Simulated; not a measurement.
Input and command of a calculation (plane waves; scalar-relativistic PAW potentials unless the input names others):

```yaml
crystal:
  lattice:
    - [5.8704927327, 0.0, 0.0]
    - [0.0, 5.8704927327, 0.0]
    - [0.0, 0.0, 3.2359484854]
  atoms:
    - { symbol: Mo, position: [0.0, 0.0, 0.0], spin: 0.81 }
    - { symbol: Mo, position: [0.5, 0.5, 0.5], spin: 0.81 }
    - { symbol: S, position: [0.2871048757, 0.2871048757, 0.0] }
    - { symbol: S, position: [0.2128951243, 0.7871048757, 0.5] }
    - { symbol: S, position: [0.7128951243, 0.7128951243, 0.0] }
    - { symbol: S, position: [0.7871048757, 0.2128951243, 0.5] }
basis:
  ecutwfc: "50 eV"
kpoints:
  mp_grid: { grid: [8, 8, 10] }
hamiltonian:
  xc: pbe
scf:
  occupations: { method: gaussian, width: 0.1 }
  max_iter: 75
output:
  forces: true
  eigenvalues: true
  stress: true
magnetization:
  spin_polarized: true
```

```bash
dft run input.yaml --threads 1 --pin off --max-ram 2560MiB --backend cpu --events-out ev --progress --plain --runs-dir out
```

Abridged log:
```
Basis set: ecut = 50 eV, 87 PW (Γ), exchange–correlation on 30×30×16 points (8 copies of the dense FFT grid, shifted against one another)
Bands: 33, of which v1, the nominal top of the filled ones, is band 26 counted from 1 (25 counted from 0)
Symmetry: 16 space group operations
k-points: 90 of 640
SCF iter   1: F=—  HF=-13123.117445 eV  |F-HF|=—  |Δ(HF+E_count)|=         —  Δρ=2.92e-1 (↑2.92e-1 ↓2.68e-1) dr2=4.11e2  dr2_m=2.57e-1  M=0.205 μB ∫|m|=0.220 μB  β_m=0.30  ethr=3.10e-3  ⟨swp⟩=1.0  Hψ=16154  notcnv=0
Mixer restart at iter 1: flushing history
spin=Collinear: Kerker preconditioning applied to the charge; magnetization (m = ρ↑ − ρ↓) channel mixes plain (no charge-response kernel on spin).
SCF iter   2: F=—  HF=-13032.437824 eV  |F-HF|=—  |Δ(HF+E_count)|=    9.07e1  Δρ=2.35e-1 (↑2.35e-1 ↓2.18e-1) dr2=2.83e2  dr2_m=1.28e-1  M=0.183 μB ∫|m|=0.190 μB  β_m=0.54  ethr=3.10e-3  ⟨swp⟩=2.1  Hψ=13009  notcnv=0  defer=325
SCF iter   3: F=—  HF=-12830.283785 eV  |F-HF|=—  |Δ(HF+E_count)|=    2.02e2  Δρ=5.26e-2 (↑5.15e-2 ↓5.26e-2) dr2=2.29e1  dr2_m=6.20e-4  M=0.044 μB ∫|m|=0.049 μB  β_m=0.82  ethr=3.10e-3  ⟨swp⟩=4.6  Hψ=22046  notcnv=0  defer=333
SCF iter   4: F=—  HF=-12817.303656 eV  |F-HF|=—  |Δ(HF+E_count)|=    1.30e1  Δρ=9.55e-3 (↑9.53e-3 ↓9.55e-3) dr2=4.35e-1  dr2_m=6.90e-5  M=-0.002 μB ∫|m|=0.004 μB  β_m=0.91  ethr=3.10e-3  ⟨swp⟩=3.5  Hψ=14291  notcnv=0  defer=321
SCF iter   5: F=—  HF=-12818.277795 eV  |F-HF|=—  |Δ(HF+E_count)|=   9.74e-1  Δρ=4.96e-3 (↑4.96e-3 ↓4.96e-3) dr2=1.54e-1  dr2_m=2.06e-6  M=0.004 μB ∫|m|=0.006 μB  β_m=0.96  ethr=8.37e-4  ⟨swp⟩=2.3  Hψ=8140  notcnv=0  defer=295
SCF iter   6: F=—  HF=-12818.239249 eV  |F-HF|=—  |Δ(HF+E_count)|=   3.85e-2  Δρ=1.18e-3 (↑1.18e-3 ↓1.17e-3) dr2=1.09e-2  dr2_m=7.28e-7  M=0.007 μB ∫|m|=0.009 μB  β_m=0.96  ethr=2.95e-4  ⟨swp⟩=2.0  Hψ=9302  notcnv=0  defer=299
SCF iter   7: F=—  HF=-12818.252872 eV  |F-HF|=—  |Δ(HF+E_count)|=   1.36e-2  Δρ=4.77e-4 (↑4.77e-4 ↓4.73e-4) dr2=2.40e-3  dr2_m=2.14e-8  M=0.006 μB ∫|m|=0.008 μB  β_m=0.98  ethr=2.10e-5  ⟨swp⟩=2.2  Hψ=8857  notcnv=0  defer=295
SCF iter   8: F=—  HF=-12818.252966 eV  |F-HF|=—  |Δ(HF+E_count)|=   9.44e-5  Δρ=1.41e-4 (↑1.41e-4 ↓1.38e-4) dr2=1.45e-4  dr2_m=7.09e-9  M=0.006 μB ∫|m|=0.008 μB  β_m=0.99  ethr=4.61e-6  ⟨swp⟩=2.0  Hψ=9060  notcnv=0  defer=291
   ...
SCF iter  10: F=—  HF=-12818.295880 eV  |F-HF|=—  |Δ(HF+E_count)|=   4.28e-2  Δρ=1.88e-4 (↑1.68e-4 ↓1.88e-4) dr2=2.26e-4  dr2_m=1.81e-6  M=0.002 μB ∫|m|=0.002 μB  β_m=0.99  ethr=1.93e-8  ⟨swp⟩=4.0  Hψ=15819  notcnv=0  defer=291
SCF iter  11: F=—  HF=-12818.295878 eV  |F-HF|=—  |Δ(HF+E_count)|=   2.56e-6  Δρ=1.84e-4 (↑1.64e-4 ↓1.84e-4) dr2=2.15e-4  dr2_m=1.74e-6  M=0.001 μB ∫|m|=0.002 μB  β_m=1.00  ethr=1.93e-8  ⟨swp⟩=1.0  Hψ=5964  notcnv=0  defer=291
SCF iter  12: F=—  HF=-12818.295865 eV  |F-HF|=—  |Δ(HF+E_count)|=   1.21e-5  Δρ=1.56e-4 (↑1.38e-4 ↓1.56e-4) dr2=1.59e-4  dr2_m=1.21e-6  M=0.001 μB ∫|m|=0.001 μB  β_m=0.83  ethr=1.93e-8  ⟨swp⟩=1.9  Hψ=8078  notcnv=0  defer=291
SCF iter  13: F=—  HF=-12818.295855 eV  |F-HF|=—  |Δ(HF+E_count)|=   1.04e-5  Δρ=1.19e-4 (↑1.06e-4 ↓1.19e-4) dr2=9.11e-5  dr2_m=7.22e-7  M=0.001 μB ∫|m|=0.001 μB  β_m=0.74  ethr=1.93e-8  ⟨swp⟩=2.2  Hψ=8773  notcnv=0  defer=291
SCF iter  14: F=—  HF=-12818.295841 eV  |F-HF|=—  |Δ(HF+E_count)|=   1.42e-5  Δρ=5.55e-5 (↑4.96e-5 ↓5.55e-5) dr2=1.92e-5  dr2_m=1.69e-7  M=0.000 μB ∫|m|=0.001 μB  β_m=0.87  ethr=1.93e-8  ⟨swp⟩=2.0  Hψ=9479  notcnv=0  defer=291
SCF iter  15: F=—  HF=-12818.295836 eV  |F-HF|=—  |Δ(HF+E_count)|=   4.34e-6  Δρ=7.69e-6 (↑6.86e-6 ↓7.69e-6) dr2=3.58e-7  dr2_m=3.67e-9  M=0.000 μB ∫|m|=0.000 μB  β_m=0.93  ethr=1.93e-8  ⟨swp⟩=2.0  Hψ=9061  notcnv=0  defer=291
SCF iter  16: F=—  HF=-12818.295837 eV  |F-HF|=—  |Δ(HF+E_count)|=   6.00e-7  Δρ=4.49e-7 (↑4.19e-7 ↓4.49e-7) dr2=7.50e-10  dr2_m=8.47e-12  M=0.000 μB ∫|m|=0.000 μB  β_m=0.95  ethr=6.89e-10  ⟨swp⟩=2.1  Hψ=9496  notcnv=0  defer=291
SCF iter  17: F=-12818.295837 eV  HF=-12818.295837 eV  |F-HF|=2.36e-11  |Δ(HF+E_count)|=  2.36e-10  Δρ=1.96e-7 (↑1.70e-7 ↓1.96e-7) dr2=1.44e-10  dr2_m=2.00e-12  M=0.000 μB ∫|m|=0.000 μB  ethr=1.44e-12  ⟨swp⟩=8.4  Hψ=24009  notcnv=0
SCF 1 converged in 17 iterations: F = -12818.295837 eV  dr2 = 1.44e-10
the search or the solves at the SCF's close seem to have found levels that the self-consistency loop had missed (the run counts 4). By its estimate they hold under 1e-12 electrons; where the run keeps them, the occupations were computed again with them
WARN: the starting moments were not kept: the SCF closed with an absolute magnetisation of 2.8e-6 μB, where they sum to 1.62 μB in size (2 sites). That is at most 0.1 of that sum. Measured as dr2_m measures the in/out step, that magnetisation stands 4.3e-13 eV from none, at or under the dr2_threshold of 1.0e-7 eV: it is no larger than a step whose dr2_m would equal this threshold. The system may hold no moment; this SCF shows only that its start led to no more than that. To try another start: raise the starting moments (crystal.atoms[].spin, magnetization.per_species, magnetization.initial_mag ...
SCF converged after 17 iterations
Magnetization: 0.0000 μB (26.0000 up, 26.0000 down)
Absolute magnetization: 0.0000 μB (∫|ρ↑−ρ↓|, with the PAW one-centre terms)
Spin contamination: 0.0000 ħ² per cell (⟨S²⟩ above its minimum at these occupations)
Per-site moments (μB) at R_I (Å): [(2.15400881e-7, 0.98322762), (2.15400880e-7, 0.98322762), (6.96966292e-8, 0.98322762), (6.96966293e-8, 0.98322762), (6.96966293e-8, 0.98322762), (6.96966292e-8, 0.98322762)]
Free energy (F): -12818.295837 eV
Harris-Foulkes:  -12818.295837 eV  (|F-HF|=2.36e-11)
Internal energy: -12818.278948 eV  (E = F + TS)
E sigma→0 (E₀):  -12818.287392 eV
Entropy (-TS):   -0.016889 eV (-2.815 meV/atom)
Fermi energy:    15.504175 eV
--- Forces (eV/Å), atoms counted from 1 ---
  atom   1  Mo     0.00000000     0.00000000     0.00000000
  atom   2  Mo     0.00000000     0.00000000     0.00000000
  atom   3  S      1.85558446     1.85558446     0.00000000
  atom   4  S     -1.85558446     1.85558446     0.00000000
  atom   5  S     -1.85558446    -1.85558446     0.00000000
  atom   6  S      1.85558446    -1.85558446     0.00000000
--- Stress (GPa, compression-positive) ---
      -48.601773       0.000000       0.000000
        0.000000     -48.601773       0.000000
        0.000000       0.000000     -86.986997
  P = ⅓ Tr σ = -61.3968 GPa (-613.968 kbar)
```

**Question.** What is wrong with this input?

**Answer.** The fault is a cutoff far too low (basis.ecutwfc: 420 → "50 eV", the first being the value of the sound run). Setting it back cures it. The log, from which this was withheld above, says: «Warning: basis.ecutwfc = 50 eV is below the records' recommended 420 eV, and the density's cutoff is lower with it unless basis.ecutrho_ratio is high enough to keep the records' density cutoff: compare with a run at a higher cutoff» The run converged all the same, with an energy at zero smearing 117.5 eV/atom above the reference's, pressure -61.40 GPa, largest force 2.624 eV/Å, no gap on the mesh, so convergence alone doesn't show that an input is right. A reference run on usual settings, whose relaxation ended at this geometry, converged, and the end of its own relaxation has pressure 0.01 GPa, largest force 0.001 eV/Å, no gap on the mesh.

Time: 10 s on 1 thread of Arm Neoverse V1 (shared host), peak memory 0.34 GiB.